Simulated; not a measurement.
## ZrFePb2O6, single point

The cell (10 atoms) is ZrFePb2O6 as a cell of a measured crystal with one cation replaced (not relaxed). One Zr of COD entry 1534869 is replaced by Fe, with no charge compensation. All atoms are displaced slightly at random. Forces or pressure are large, so the cell is far from its computed equilibrium.

All numbers below come from an electronic-structure code, DFT, PBE+U, PAW, plane waves, scalar-relativistic.

Input file:

```yaml
crystal:
  lattice:
    - [4.134, 0.0, 0.0]
    - [0.0, 5.89, 0.0]
    - [0.0, 0.0, 5.897]
  atoms:
    - { symbol: Pb, position: [0.99681715, 0.01570587, 0.99654372] }
    - { symbol: O, position: [0.48083472, 0.26286808, 0.21344584] }
    - { symbol: O, position: [0.50598658, 0.74395358, 0.22336075] }
    - { symbol: O, position: [0.99405921, 0.50233668, 0.97835678] }
    - { symbol: Zr, position: [0.49193952, 0.49471656, 0.96536185] }
    - { symbol: Pb, position: [0.00651151, 0.50840643, 0.50242963] }
    - { symbol: O, position: [0.51431858, 0.75991819, 0.71744162] }
    - { symbol: O, position: [0.49394481, 0.23573813, 0.72922613] }
    - { symbol: O, position: [0.00350264, 0.99579081, 0.47937045] }
    - { symbol: Fe, position: [0.49604151, 0.99572866, 0.46851531], spin: 4.0 }
magnetization:
  spin_polarized: true
hamiltonian:
  xc: pbe
  pseudopotentials: { kind: paw }
  hubbard: { sites: [{ species: Fe, l: d, u_eff: 3.0 }] }
basis:
  ecutwfc: 420
kpoints:
  mp_grid: { grid: [3, 2, 2] }
scf:
  occupations: { method: fermi_dirac, width: 0.02 }
  lower_state_search: "off"
  algorithm: density_mixing
  mixing: { spin_hold: "off" }
output:
  forces: true
  stress: true
  write_density: true
  write_potential: true
  elf: true
  volumetric_format: npy
```

Command:
```sh
dft run input.yaml --threads 4 --pin off --max-ram 9216MiB --backend cpu --events-out ev --progress --plain --runs-dir out
```

What the program printed (shortened):

```
Pb: projections on atomic orbitals take those of the free atom [Xe 4f14] 5d10 6s2 6p2, of charge +0.00 (hamiltonian.pseudopotentials.projection_atoms); the dataset's partial waves leave at most 2.1e-5 of an orbital's norm unspanned inside its sphere
O: projections on atomic orbitals take those of the free atom [He] 2s2 2p4, of charge +0.00 (hamiltonian.pseudopotentials.projection_atoms); the dataset's partial waves leave at most 1.9e-8 of an orbital's norm unspanned inside its sphere
Zr: projections on atomic orbitals take those of the free atom [Ar 3d10] 4s2 4p6 4d2 5s2, of charge +0.00 (hamiltonian.pseudopotentials.projection_atoms); the dataset's partial waves leave at most 4.4e-6 of an orbital's norm unspanned inside its sphere
Fe: projections on atomic orbitals take those of the free atom [Ne] 3s2 3p6 3d6 4s2, of charge +0.00 (hamiltonian.pseudopotentials.projection_atoms); the dataset's partial waves leave at most 1.1e-6 of an orbital's norm unspanned inside its sphere
Pseudopotentials: kind: paw
Pseudopotential: Pb, paw, valence charge 14, recommended cutoff 420 eV (normal), Pb.paw
Pseudopotential: O, paw, valence charge 6, recommended cutoff 420 eV (normal), O.paw
Pseudopotential: Zr, paw, valence charge 12, recommended cutoff 420 eV (normal), Zr.paw
Pseudopotential: Fe, paw, valence charge 16, recommended cutoff 420 eV (normal), Fe.paw
Functional definition: PBE
Crystal: 10 atoms, lattice volume = 143.588 Å³
Basis set: ecut = 420 eV, 2741 PW (Γ), exchange–correlation on 60×80×80 points (8 copies of the dense FFT grid, shifted against one another)
Bands: 58, of which v1, the nominal top of the filled ones, is band 46 counted from 1 (45 counted from 0)
Symmetry: 1 space group operations
Space group: P1 (ITA 1), of the structure as read, at distance tolerance 5.2e-5 Å
Magnetic group: BNS 1.1 (UNI 1), of the structure as read, at distance tolerance 5.2e-5 Å
k-points: 8 of 12 (time reversal used)
Non-local potential: Pb, projectors of the file, l = 0: 2, l = 1: 2, l = 2: 2, l = 3: 2
Non-local potential: O, projectors of the file, l = 0: 2, l = 1: 2, l = 2: 1
Non-local potential: Zr, projectors of the file, l = 0: 3, l = 1: 2, l = 2: 2, l = 3: 2
Non-local potential: Fe, projectors of the file, l = 0: 3, l = 1: 2, l = 2: 3, l = 3: 1
Initial density: superposition of atomic densities (chi_scale 0.1, normalization cell, long waves kept (reshape's long-wave potential 0.03 eV rms))
Starting moments: Σ|m| = 4 μB on 1 of 10 sites
Initial wavefunctions: pseudopotential atomic-orbital guess
Functional: x = pbe(κ = 0.804, μ = 0.2195149727645171), c = pbe(β = 0.06672455060314922)
SCF iter   1: F=—  HF=-35884.852380 eV  |F-HF|=—  |Δ(HF+E_count)|=         —  Δρ=1.15e-1 (↑5.92e-2 ↓1.15e-1)  dr2=4.95e1  dr2_m=1.92e0  M=2.952 μB ∫|m|=3.090 μB  β_m=0.30  ethr=3.10e-3  ⟨swp⟩=6.0  Hψ=3201  notcnv=0  defer=4
preconditioner: auto → Kerker (q_TF=auto, 2.533 Å⁻¹)  [metal: Δε(μ)=0.015 eV  Ē_g=12.151 eV  σ=0.020 eV  W_gap=0.19  n_scr=38 (ndim 8)  ℏωp=27.0 eV  f_vac=0.000  D(μ)=4.16/eV (n_scr^D=30)]
spin=Collinear: Kerker preconditioning applied to the charge; magnetization (m = ρ↑ − ρ↓) channel mixes plain (no charge-response kernel on spin).
SCF iter   2: F=—  HF=-35884.735911 eV  |F-HF|=—  |Δ(HF+E_count)|=   1.16e-1  Δρ=7.33e-2 (↑4.81e-2 ↓7.33e-2)  dr2=2.08e1  dr2_m=5.49e-1  M=4.000 μB ∫|m|=4.410 μB  β_m=0.25  ethr=3.10e-3  ⟨swp⟩=3.1  Hψ=2162  notcnv=0  defer=54
preconditioner: auto → Resta (q_TF=auto, 2.533 Å⁻¹)  ε∞=5.0  [insulator: Δε(μ)=0.161 eV  Ē_g=13.982 eV  σ=0.020 eV  W_gap=0.96  n_scr=38 (ndim 8)  ℏωp=28.1 eV  f_vac=0.000  D(μ)=0.29/eV (n_scr^D=0)  ε∞_Penn≈5.0]
spin=Collinear: Resta preconditioning applied to the charge; magnetization (m = ρ↑ − ρ↓) channel mixes plain (no charge-response kernel on spin).
SCF iter   3: F=—  HF=-35882.372564 eV  |F-HF|=—  |Δ(HF+E_count)|=    2.36e0  Δρ=4.20e-2 (↑2.64e-2 ↓4.20e-2)  dr2=6.27e0  dr2_m=4.51e-1  M=4.025 μB ∫|m|=4.419 μB  β_m=0.31  ethr=3.10e-3  ⟨swp⟩=2.3  Hψ=1895  notcnv=0  defer=80
SCF iter   4: F=—  HF=-35881.917435 eV  |F-HF|=—  |Δ(HF+E_count)|=   4.55e-1  Δρ=2.49e-2 (↑1.56e-2 ↓2.49e-2)  dr2=2.77e0  dr2_m=1.22e-1  M=4.006 μB ∫|m|=4.452 μB  β_m=0.39  ethr=3.10e-3  ⟨swp⟩=2.0  Hψ=1388  notcnv=0  defer=98
SCF iter   5: F=—  HF=-35881.754331 eV  |F-HF|=—  |Δ(HF+E_count)|=   1.63e-1  Δρ=2.43e-2 (↑8.83e-3 ↓2.43e-2)  dr2=1.55e0  dr2_m=1.17e-1  M=4.313 μB ∫|m|=4.474 μB  β_m=0.45  ethr=3.01e-3  ⟨swp⟩=2.8  Hψ=1599  notcnv=0  defer=96
SCF iter   6: F=—  HF=-35881.636889 eV  |F-HF|=—  |Δ(HF+E_count)|=   1.17e-1  Δρ=1.50e-2 (↑4.62e-3 ↓1.50e-2)  dr2=4.78e-1  dr2_m=6.03e-2  M=4.243 μB ∫|m|=4.501 μB  β_m=0.59  ethr=1.68e-3  ⟨swp⟩=2.2  Hψ=1104  notcnv=0  defer=94
SCF iter   7: F=—  HF=-35881.609846 eV  |F-HF|=—  |Δ(HF+E_count)|=   2.70e-2  Δρ=8.03e-3 (↑4.43e-3 ↓8.03e-3)  dr2=1.59e-1  dr2_m=2.45e-2  M=4.107 μB ∫|m|=4.455 μB  β_m=0.56  ethr=5.20e-4  ⟨swp⟩=2.0  Hψ=967  notcnv=0  defer=96
SCF iter   8: F=—  HF=-35881.602262 eV  |F-HF|=—  |Δ(HF+E_count)|=   7.58e-3  Δρ=5.21e-3 (↑3.26e-3 ↓5.21e-3)  dr2=6.24e-2  dr2_m=1.35e-2  M=4.057 μB ∫|m|=4.442 μB  β_m=0.74  ethr=1.73e-4  ⟨swp⟩=2.1  Hψ=1060  notcnv=0  defer=94
SCF iter   9: F=—  HF=-35881.601141 eV  |F-HF|=—  |Δ(HF+E_count)|=   1.12e-3  Δρ=2.19e-3 (↑1.75e-3 ↓2.19e-3)  dr2=1.60e-2  dr2_m=2.21e-3  M=4.013 μB ∫|m|=4.427 μB  β_m=0.77  ethr=6.78e-5  ⟨swp⟩=2.0  Hψ=1029  notcnv=0  defer=94
[... 2 iterations left out ...]
SCF iter  12: F=—  HF=-35881.599685 eV  |F-HF|=—  |Δ(HF+E_count)|=   3.90e-5  Δρ=2.05e-4 (↑2.05e-4 ↓1.86e-4)  dr2=1.70e-4  dr2_m=1.55e-5  M=4.006 μB ∫|m|=4.430 μB  β_m=0.80  ethr=1.15e-7  ⟨swp⟩=2.0  Hψ=1537  notcnv=0  defer=94
SCF iter  13: F=—  HF=-35881.599681 eV  |F-HF|=—  |Δ(HF+E_count)|=   4.31e-6  Δρ=1.53e-4 (↑1.53e-4 ↓1.15e-4)  dr2=6.98e-5  dr2_m=7.36e-6  M=4.006 μB ∫|m|=4.430 μB  β_m=0.64  ethr=1.15e-7  ⟨swp⟩=2.0  Hψ=1443  notcnv=0  defer=94
SCF iter  14: F=—  HF=-35881.599656 eV  |F-HF|=—  |Δ(HF+E_count)|=   2.53e-5  Δρ=6.55e-5 (↑5.77e-5 ↓6.55e-5)  dr2=5.17e-6  dr2_m=3.13e-6  M=4.006 μB ∫|m|=4.430 μB  β_m=0.77  ethr=7.58e-8  ⟨swp⟩=2.0  Hψ=1191  notcnv=0  defer=94
SCF iter  15: F=—  HF=-35881.599657 eV  |F-HF|=—  |Δ(HF+E_count)|=   1.42e-6  Δρ=3.32e-5 (↑3.32e-5 ↓2.16e-5)  dr2=3.77e-6  dr2_m=1.49e-7  M=4.006 μB ∫|m|=4.430 μB  β_m=0.76  ethr=5.62e-9  ⟨swp⟩=2.0  Hψ=1423  notcnv=0  defer=94
SCF iter  16: F=—  HF=-35881.599657 eV  |F-HF|=—  |Δ(HF+E_count)|=   8.91e-8  Δρ=2.46e-5 (↑1.43e-5 ↓2.46e-5)  dr2=1.96e-6  dr2_m=8.52e-8  M=4.005 μB ∫|m|=4.430 μB  β_m=0.59  ethr=4.10e-9  ⟨swp⟩=2.0  Hψ=1255  notcnv=0  defer=94
SCF iter  17: F=—  HF=-35881.599657 eV  |F-HF|=—  |Δ(HF+E_count)|=   2.22e-7  Δρ=7.24e-6 (↑7.04e-6 ↓7.24e-6)  dr2=2.85e-7  dr2_m=5.56e-9  M=4.005 μB ∫|m|=4.430 μB  β_m=0.48  ethr=2.13e-9  ⟨swp⟩=2.0  Hψ=1146  notcnv=0  defer=94
SCF iter  18: F=-35881.599657 eV  HF=-35881.599657 eV  |F-HF|=1.51e-9  |Δ(HF+E_count)|=   3.58e-8  Δρ=2.56e-6 (↑2.56e-6 ↓2.01e-6)  dr2=1.98e-8  dr2_m=1.00e-9  M=4.005 μB ∫|m|=4.430 μB  ethr=1.09e-10  ⟨swp⟩=14.8  Hψ=6494  notcnv=0
the last iteration of the SCF fills more bands at one k-point than at another: 47 at σ=↑ k=5 and 49 at σ=↑ k=0; 44 at every k-point of σ=↓ (a band counts as filled where it holds over half of its capacity, the bands of one level by their mean; [...]
SCF 1 converged in 18 iterations: F = -35881.599657 eV  dr2 = 1.98e-8
  greatest PAW one-centre occupation: 1.001 electrons in one spin orbital (limit 2), on the Fe atom at site 9 (counted from 0), in its partial waves of l = 1
SCF converged after 18 iterations
Magnetization: 4.0055 μB (48.0027 up, 43.9973 down)
Absolute magnetization: 4.4483 μB (∫|ρ↑−ρ↓|, with the PAW one-centre terms)
Spin contamination: 0.2883 ħ² per cell (⟨S²⟩ above its minimum at these occupations)
Per-site moments (μB) at R_I (Å): [(0.0046, 1.1490), (-0.0267, 0.8257), (-0.0080, 0.8544), (-0.0038, 0.8498), (0.0139, 0.8257), (0.0054, 1.1579), (-0.0106, 0.8341), (-0.0205, 0.8519), (0.0689, 0.8403), (3.6095, 0.8341)]
Free energy (F): -35881.599657 eV
Harris-Foulkes:  -35881.599657 eV  (|F-HF|=1.51e-9)
Internal energy: -35881.599055 eV  (E = F + TS)
E sigma→0 (E₀):  -35881.599356 eV
Entropy (-TS):   -0.000602 eV (-0.060 meV/atom)
Fermi energy:    8.906491 eV
--- Per-component energies (eV) ---
  E_band       = -574.602966
  E_kinetic    = 2278.157385
  E_local      = -7446.566192  (includes V_loc(G=0)·N_el)
  E_nonlocal   = 1284.742421
  E_hartree    = 2860.383733
  E_xc         = -1160.298604
  E_vxc        = -1166.793746  (∫ρ·V_xc dr)
  E_hubbard    = 1.418738  (on-site DFT+U / exact-exchange correction)
  E_vhub       = -5.939088  (the Hubbard potential's part of the band-sum identity)
  E_paw        = -26065.854235  (= ΣΔE_a)
  E_vpaw       = -1238.980211  (= ΣTr[D̂ρ^β])
  E_aug_tail   = 0.015315  (compensation charges beyond the density's cutoff)
  E_ewald      = -7633.597616
  E_smearing   = -0.000602  (= −TS)
  E_closure    = 0.000000  (closes the sum)
  Σ components = -35881.599657   (vs F -35881.599657, Δ=0.00e0)
--- Forces (eV/Å), atoms counted from 1 ---
  atom   1  Pb    -0.02542136    -0.14204003     0.06023784
  atom   2  O      0.17992932    -1.91695040     1.52950697
  atom   3  O     -0.11150461     1.45389160     0.96839066
  atom   4  O      0.02969195    -0.02445478    -0.60007237
  atom   5  Zr     0.21449324     0.83289109     0.39944215
  atom   6  Pb    -0.05477284     0.28243781    -0.37668959
  atom   7  O     -0.23726321     0.02499137    -0.80461647
  atom   8  O      0.04226033    -0.29920986    -1.08339579
  atom   9  O      0.09586212     0.02915285    -0.46965932
  atom  10  Fe    -0.13328332    -0.24074096     0.37685446
  max |Σ_I F_I| component: 3.13e-5 eV/Å
--- Stress (GPa, compression-positive) ---
       -5.570437       0.078680       0.135690
        0.078679      -7.163628      -0.658969
        0.135691      -0.658968      -6.776693
  P = ⅓ Tr σ = -6.5036 GPa (-65.036 kbar)
--- Band table (eV; the first three rows and the last of 16) ---
k-point 0 ↑: bands = ["-82.2975", "-48.2498", "-48.2336", "-48.2126", "-38.3900", "-16.7853", "-16.7214", "-16.5320", "-8.2576", "-7.8163", "-7.5901", "-7.5214", "-7.0178", "-6.9657", "-6.9484", "-6.9239", "-6.8996", "-6.8888", "-6.8707", "-6.8539", "-6.8446", "-6.7369", "-6.7145", "-6.6195", "1.4246", "2.6618", "2.7614", "2.9575", "2.9834", "3.2277", "3.3001", "5.4960", "5.7257", "5.7614", "5.8015", "6.4491", "6.4988", "7.0761", "7.2187", "7.3476", "7.4809", "7.6102", "7.8029", "7.8193", "7.8768", "8.0822", "8.1059", "8.3094", "8.7123", "13.1199", "13.2880", "13.3256", [...]
k-point 1 ↑: bands = ["-82.2975", "-48.2498", "-48.2336", "-48.2126", "-38.3899", "-16.7872", "-16.7227", "-16.5322", "-7.9452", "-7.8230", "-7.5795", "-7.5336", "-7.2085", "-7.1447", "-6.9597", "-6.9434", "-6.9175", "-6.8794", "-6.8572", "-6.8467", "-6.7694", "-6.7525", "-6.7209", "-6.6627", "1.7941", "2.0118", "2.9427", "2.9827", "3.0903", "3.1357", "3.5952", "5.0877", "5.4527", "5.6077", "6.5421", "6.5757", "6.5975", "6.8933", "7.1082", "7.1934", "7.2971", "7.3791", "7.8614", "8.0236", "8.1847", "8.2520", "8.2801", "8.3433", "9.1451", "12.6650", "13.0300", "13.1855", [...]
k-point 2 ↑: bands = ["-82.2975", "-48.2498", "-48.2336", "-48.2126", "-38.3899", "-16.7868", "-16.7232", "-16.5322", "-7.9196", "-7.8411", "-7.5885", "-7.5341", "-7.1931", "-7.1247", "-6.9631", "-6.9343", "-6.9259", "-6.8726", "-6.8680", "-6.8453", "-6.8382", "-6.8026", "-6.6733", "-6.6202", "1.8752", "1.9450", "2.9501", "2.9785", "3.0861", "3.1296", "3.5921", "5.0426", "5.4496", "5.5975", "6.4237", "6.5553", "6.7219", "6.9470", "7.1133", "7.2007", "7.2908", "7.3878", "7.8364", "8.0525", "8.1376", "8.2536", "8.2992", "8.4122", "9.1381", "12.7192", "12.9551", "13.2985", [...]
k-point 7 ↓: bands = ["-77.7246", "-43.7940", "-43.7549", "-43.7440", "-38.3677", "-16.7541", "-16.7300", "-16.6879", "-7.9359", "-7.7053", "-7.2316", "-7.1151", "-7.0658", "-6.9953", "-6.9320", "-6.9225", "-6.9125", "-6.8868", "-6.8455", "-6.7809", "-6.7656", "-6.7006", "-6.6706", "-6.6413", "1.7266", "1.7818", "4.0965", "5.0948", "5.2553", "5.6029", "6.1136", "6.2102", "6.4988", "6.6707", "6.7692", "6.8188", "6.8678", "6.9926", "7.2997", "7.3275", "7.8052", "7.8501", "8.6398", "8.6815", "10.5841", "10.5936", "10.6532", "10.8443", "11.4738", "12.8092", "12.9559", [...]
```

Among 13 converged runs of this cell from various starts and settings, this end is the lowest found.

A static U favours moments and orbital order; the result depends on U and need not be the measured state. With one magnetic atom in the cell its copies can only be parallel; orders in a larger cell may lie lower.

The run took 8.3 s on 4 threads of Arm Neoverse V1, with other jobs on the host, peak memory 0.62 GiB.
